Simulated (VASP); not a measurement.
# OC3H6 in VASP: settings compared, part 2 of 2

VASP 6.6.1. Earlier steps stand in the parts before.

## 3. Single point, PBE

The input, INCAR:

```
PREC = Accurate
ENCUT = 400
EDIFF = 1E-6
ISMEAR = 0
SIGMA = 0.01
LREAL = False
LASPH = True
NELM = 60
ALGO = Normal
ISIF = 2
LWAVE = False
LCHARG = False
GGA = PE
NBANDS = 23
ISYM = 0
```

The input, KPOINTS:

```
Automatic mesh
0
Gamma
  1 1 1
```

The input, POSCAR:

```
H6C3O                                   
1.0
   14.6286110766      0.0000000000      0.0000000000
    0.0000000000     15.1286110766      0.0000000000
    0.0000000000      0.0000000000     15.6286110766
  O               C               H             
     1     3     6
Selective dynamics
Direct
     0.6154203024999987    0.5055691028999973    0.4497743244000034   F   F   F
     0.5394446104402902    0.5040793481824141    0.4828414419228924   T   T   T
     0.5007376027410588    0.4210816010581474    0.5229797614901087   T   T   T
     0.4788754755601982    0.5851257602966508    0.4858890409305074   T   T   T
     0.4358175560712672    0.4032016665638157    0.4917396562807720   T   T   T
     0.4843008487789621    0.4331560442167753    0.5907631760182467   T   T   T
     0.5495428421425871    0.3664689326631939    0.5175273822183802   T   T   T
     0.5128727692924547    0.6413578684121584    0.4552979214388129   T   T   T
     0.4133541984526876    0.5714394384503888    0.4537772887701808   T   T   T
     0.4619584942023705    0.6014200757999134    0.5527338464657487   T   T   T
```

Potentials or basis: VASP PAW PBE potentials, release 64 (O, C, H).

On the command line:

```
> cat potpaw_PBE.64/O/POTCAR potpaw_PBE.64/C/POTCAR potpaw_PBE.64/H/POTCAR > POTCAR
> mpirun -np 1 vasp_gam > vasp.out
```

OUTCAR:

```text
PREC = Accurate
   ENCUT = 400
   EDIFF = 1E-6
   ISMEAR = 0
   LREAL = False
   LASPH = True
   NELM = 60
   ISIF = 2
   GGA = PE
   ISYM = 0

 ion  position               nearest neighbor table
   1  0.615  0.506  0.450-   2 1.23
   2  0.539  0.504  0.483-   1 1.23   4 1.51   3 1.51
   3  0.501  0.421  0.523-   7 1.10   6 1.10   5 1.10   2 1.51
   4  0.479  0.585  0.486-   8 1.10  10 1.10   9 1.10   2 1.51
   5  0.436  0.403  0.492-   3 1.10
   6  0.484  0.433  0.591-   3 1.10
   7  0.550  0.366  0.518-   3 1.10
   8  0.513  0.641  0.455-   4 1.10
   9  0.413  0.571  0.454-   4 1.10
  10  0.462  0.601  0.553-   4 1.10

IMPORTANT INFORMATION: All symmetrisations will be switched off!
NOSYMM: (Re-)initialisation of all symmetry stuff for point group C_1.

----------------------------------------------------------------------------------------

                                     Primitive cell

  volume of cell :    3458.7768

  direct lattice vectors                    reciprocal lattice vectors
    14.628611077  0.000000000  0.000000000     0.068359190  0.000000000  0.000000000
     0.000000000 15.128611077  0.000000000     0.000000000  0.066099921  0.000000000
     0.000000000  0.000000000 15.628611077     0.000000000  0.000000000  0.063985212

  length of vectors
    14.628611077 15.128611077 15.628611077     0.068359190  0.066099921  0.063985212

  position of ions in fractional coordinates (direct lattice)
     0.615420302  0.505569103  0.449774324
     0.539444610  0.504079348  0.482841442
     0.500737603  0.421081601  0.522979761
     0.478875476  0.585125760  0.485889041
     0.435817556  0.403201667  0.491739656
     0.484300849  0.433156044  0.590763176
     0.549542842  0.366468933  0.517527382
     0.512872769  0.641357868  0.455297921
     0.413354198  0.571439438  0.453777289
     0.461958494  0.601420076  0.552733846

  ion indices of the primitive-cell ions
   primitive index   ion index
                 1           1
                 2           2
                 3           3
                 4           4
                 5           5
                 6           6
                 7           7
                 8           8
                 9           9
                10          10

----------------------------------------------------------------------------------------

 KPOINTS: Automatic mesh

Automatic generation of k-mesh.
 Grid dimensions read from file:
 generate k-points for:    1    1    1

 Generating k-lattice:

  Cartesian coordinates                     Fractional coordinates (reciprocal lattice)
     0.068359190  0.000000000  0.000000000     1.000000000  0.000000000  0.000000000
     0.000000000  0.066099921  0.000000000     0.000000000  1.000000000  0.000000000
     0.000000000  0.000000000  0.063985212     0.000000000  0.000000000  1.000000000

  Length of vectors
     0.068359190  0.066099921  0.063985212

  Shift w.r.t. Gamma in fractional coordinates (k-lattice)
     0.000000000  0.000000000  0.000000000

 Subroutine IBZKPT returns following result:
 ===========================================

 Found      1 irreducible k-points:

 Following reciprocal coordinates:
            Coordinates               Weight
  0.000000  0.000000  0.000000      1.000000
   k-points           NKPTS =      1   k-points in BZ     NKDIM =      1   number of bands    NBANDS=     23
   number of dos      NEDOS =    301   number of ions     NIONS =     10
   total plane-waves  NPLWV = ******
   dimension x,y,z NGX =    96 NGY =  100 NGZ =  108
   dimension x,y,z NGXF=   192 NGYF=  200 NGZF=  216
   ions per type =               1   3   6
   NGX,Y,Z   is equivalent  to a cutoff of  10.91, 10.99, 11.49 a.u.
   NGXF,Y,Z  is equivalent  to a cutoff of  21.82, 21.98, 22.98 a.u.
 SYSTEM =  unknown system
   PREC   = accura    normal or accurate (medium, high low for compatibility)
   ISTART =      0    job   : 0-new  1-cont  2-samecut
   ICHARG =      2    charge: 1-file 2-atom 10-const
   ISPIN  =      1    spin polarized calculation?
   LNONCOLLINEAR =      F non collinear calculations
   LSORBIT =      F    spin-orbit coupling
   LASPH  =      T    aspherical Exc in radial PAW
   ENCUT  =  400.0 eV  29.40 Ry    5.42 a.u.  23.86 24.67 25.49*2*pi/ulx,y,z
   NELM   =     60;   NELMIN=  2; NELMDL= -5     # of ELM steps
   EDIFF  = 0.1E-05   stopping-criterion for ELM
   LREAL  =      F    real-space projection
   EDIFFG = 0.1E-04   stopping-criterion for IOM
   NSW    =      0    number of steps for IOM
   IBRION =     -1    ionic relax: 0-MD 1-quasi-New 2-CG
   NFREE  =      0    steps in history (QN), initial steepest desc. (CG)
   ISIF   =      2    stress and relaxation
   ISYM   =      0    0-nonsym 1-usesym 2-fastsym
   POTIM  = 0.5000    time-step for ionic-motion
   TEBEG  =    0.0;   TEEND  =   0.0 temperature during run
   PSTRESS=    0.0 pullay stress
   NELECT =      24.0000    total number of electrons
   NUPDOWN=      -1.0000    fix difference up-down
   EMIN   =  10.00;   EMAX   =-10.00  energy-range for DOS
   EFERMI =   0.00;   METHOD = LEGACY
   ISMEAR =     0;   SIGMA  =   0.01  broadening in eV -4-tet -1-fermi 0-gaus
   EFERMI_NEDOS =   21; number of points for ismear=-14 and -15
   IALGO  =     38    algorithm
   IMIX   =      4    mixing-type and parameters
     AMIX     =   0.40;   BMIX     =  1.00
     AMIX_MAG =   1.60;   BMIX_MAG =  1.00
  volume/ion in A,a.u.               =     345.88      2334.10
  Fermi-wavevector in a.u.,A,eV,Ry     =   0.312251  0.590070  1.326581  0.097501
  Thomas-Fermi vector in A             =   1.191533
   LORBIT       =      0    0 simple, 1 ext, 2 COOP (PROOUT), +10 PAW based schemes
   GGA     = PE    functional components
   LHFCALC =     F    Hartree Fock is set to
   AEXX    =    0.0000 exact exchange contribution
   IVDW    =     0    specifies the selected vdW correction
   LEPSILON=     F    determine dielectric tensor
   LRPA    =     F    only Hartree local field effects (RPA)
 non-spin polarized calculation
 Gauss-broadening in eV      SIGMA  =   0.01
  energy-cutoff  :      400.00
  volume of cell :     3458.78
 maximum number of plane-waves:     31413
 NGX is ok and might be reduce to    96
   NGX = 47   NGY = 49   NGZ = 51

 number of electron      24.0000002 magnetization

 Free energy of the ion-electron system (eV)
  ---------------------------------------------------
  ext. energy  EPLUGINS =         0.00000000
  ---------------------------------------------------
  free energy    TOTEN  =       -55.98218807 eV

  energy without entropy =      -55.98218807  energy(sigma->0) =      -55.98218807

 E-fermi :  -5.5284     XC(G=0):  -0.4204

 val. band max:       -5.5761256241   @ k =   0.0000   0.0000   0.0000
 cond. band min:      -1.6454022224   @ k =   0.0000   0.0000   0.0000
 fundamental gap:      3.9307234017
 Fermi energy:        -5.5284316180

 k-point     1 :       0.0000    0.0000    0.0000
  band No.  band energies     occupation
      1     -25.8575      2.00000
      2     -19.0510      2.00000
      3     -17.4820      2.00000
      4     -12.9812      2.00000
      5     -11.2544      2.00000
      6     -11.1436      2.00000
[... 15 lines left out ...]
     22       0.9714      0.00000
     23       0.9766      0.00000

------------------------ aborting loop because EDIFF is reached ----------------------------------------

  FORCE on cell =-STRESS in cart. coord.  units (eV):
  Direction    XX          YY          ZZ          XY          YZ          ZX
  --------------------------------------------------------------------------------------
  -------------------------------------------------------------------------------------
  Total       -1.3300355     -1.3764156     -1.3133942      0.0081293      0.0163114     -0.0012664
  in kB       -0.6161001     -0.6375843     -0.6083915      0.0037657      0.0075558     -0.0005866
  external PRESSURE =      -0.6206920 kB  Pullay stress =       0.0000000 kB

 VOLUME and BASIS-vectors are now :
 -----------------------------------------------------------------------------
  energy-cutoff  :      400.00
  volume of cell :     3458.78
      direct lattice vectors                 reciprocal lattice vectors
    14.628611077  0.000000000  0.000000000     0.068359190  0.000000000  0.000000000
     0.000000000 15.128611077  0.000000000     0.000000000  0.066099921  0.000000000
     0.000000000  0.000000000 15.628611077     0.000000000  0.000000000  0.063985212

 POSITION                                       TOTAL-FORCE (eV/Angst)
 -----------------------------------------------------------------------------------
      9.00274      7.64856      7.02935         0.002535     -0.000051     -0.000383
      7.89133      7.62602      7.54614        -0.022425     -0.000132      0.010389
      7.32510      6.37038      8.17345        -0.003474      0.008239     -0.000427
      7.00528      8.85214      7.59377        -0.001246     -0.008600      0.002661
      6.37541      6.09988      7.68521         0.003047     -0.024582     -0.012836
      7.08465      6.55305      9.23281         0.015765     -0.016452      0.015577
      8.03905      5.54417      8.08823         0.000520     -0.015244      0.004061
      7.50262      9.70285      7.11567        -0.003071      0.015204     -0.002961
      6.04680      8.64509      7.09191        -0.002102      0.016571     -0.022504
      6.75781      9.09865      8.63846         0.010452      0.025047      0.006424
 -----------------------------------------------------------------------------------
    total drift:                               -0.000099      0.000063      0.000632

  FREE ENERGIE OF THE ION-ELECTRON SYSTEM (eV)
  ---------------------------------------------------
  free  energy   TOTEN  =       -55.9821880693 eV

  energy  without entropy=      -55.9821880693  energy(sigma->0) =      -55.98218807
```

Run time: 2.2 min. Hardware: 1 thread of AMD EPYC 9R45 (Zen 5), shared host; peak memory 1.5 GiB.

What came out:

```
Free energy                     : -55.9822 eV
Largest force                   : 0.028 eV/Å
Gap between the frontier levels : 3.93 eV
```

Forces in eV/Å, atoms in the order of the input:
```
O    0.003  0.000  0.000
C   -0.022  0.000  0.010
C   -0.003  0.008  0.000
C   -0.001 -0.009  0.003
H    0.003 -0.025 -0.013
H    0.016 -0.016  0.016
H    0.001 -0.015  0.004
H   -0.003  0.015 -0.003
H   -0.002  0.017 -0.023
H    0.010  0.025  0.006
```

Caveat: the cutoff is under 1.25 times the usual one of these potentials, so pressure, stress and relaxed cells hold a basis-set (Pulay) error; the standard files for N, O and F lose accuracy on very short bonds.
